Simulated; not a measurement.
Computed with an electronic-structure code, DFT PBE, scalar-relativistic, plane waves, PAW. All cells share a 420 eV cutoff and Γ-centred k meshes spaced at most about 0.3 Å⁻¹ (about 0.25 or finer for metals, 2π included). No spin polarisation.

Temperature and zero-point effects are left out.

Two forms of ZnGe₂N₃ were relaxed alike.

A.

```
CELL_PARAMETERS angstrom
3.47350 0.00000 0.00000
0.00000 3.47350 0.00000
0.00000 0.00000 6.78381
ATOMIC_POSITIONS crystal
Zn 0.50000 0.50000 0.49610
Ge 0.50000 0.50000 0.13246
Ge 0.00000 0.00000 0.84015
N 0.50000 0.00000 0.98058
N 0.00000 0.50000 0.98058
N 0.00000 0.00000 0.57014
```

B.

```
CELL_PARAMETERS angstrom
3.78708 0.00000 0.00000
0.00000 3.78708 0.00000
0.00000 0.00000 8.06391
ATOMIC_POSITIONS crystal
Zn 0.50000 0.50000 0.90625
Ge 0.00000 0.00000 0.31878
Ge 0.00000 0.00000 0.75266
N 0.50000 0.00000 0.84211
N 0.00000 0.50000 0.84211
N 0.00000 0.00000 0.52663
```

Question: Which form is favoured at zero pressure, and by what margin per atom?

Answer: A is lower, by 100 meV/atom. A has space group P4mm (No. 99), 13.6 Å³/atom and no gap on its mesh; B has space group P4mm (No. 99), 19.3 Å³/atom and no gap. The shortest distance is 1.83 Å (Ge–N) in A and 1.68 Å (Ge–N) in B. Even the lower one lies +0.59 eV/atom against the reference forms of the elements (uncorrected), so neither is stable at this level. In A, around Zn lie 1 Ge at 2.47 Å and 4 N at 2.51 Å; Ge on its first site is surrounded by 4 N at 2.02 Å and 1 Zn at 2.47 Å; N on a site of symmetry 2mm is surrounded by 4 Ge at 1.98–2.02 Å and 4 N at 2.46 Å; 2 more sites not described. In B, Zn has 4 N at 1.96 Å; around Ge on its first site lies 1 N at 1.68 Å; around N on a site of symmetry 2mm lie 2 Zn at 1.96 Å and 2 Ge at 2.03 Å; 2 more sites not described. Both come from invented guesses. The lowest form computed isn't among them: it has Zn and Ge ordered on rock salt sites, space group P-3m1 (No. 164), 10.3 Å³/atom and lies 198 meV/atom below the best shown.

No dispersion correction is applied, so the spacing and binding between layers, chains or molecules are poorly described (P4mm at 19.3 Å³/atom), and this can change margins and order among such cells. In P4mm at 13.6 Å³/atom, P4mm at 19.3 Å³/atom an odd number of electrons in the primitive cell allows no gap without spin; a larger cell or a magnetic state could open one. Cells relaxed within their symmetry can be saddle points. Some structure types and database cells were kept out of the candidates from the start, so a known form may be missing.
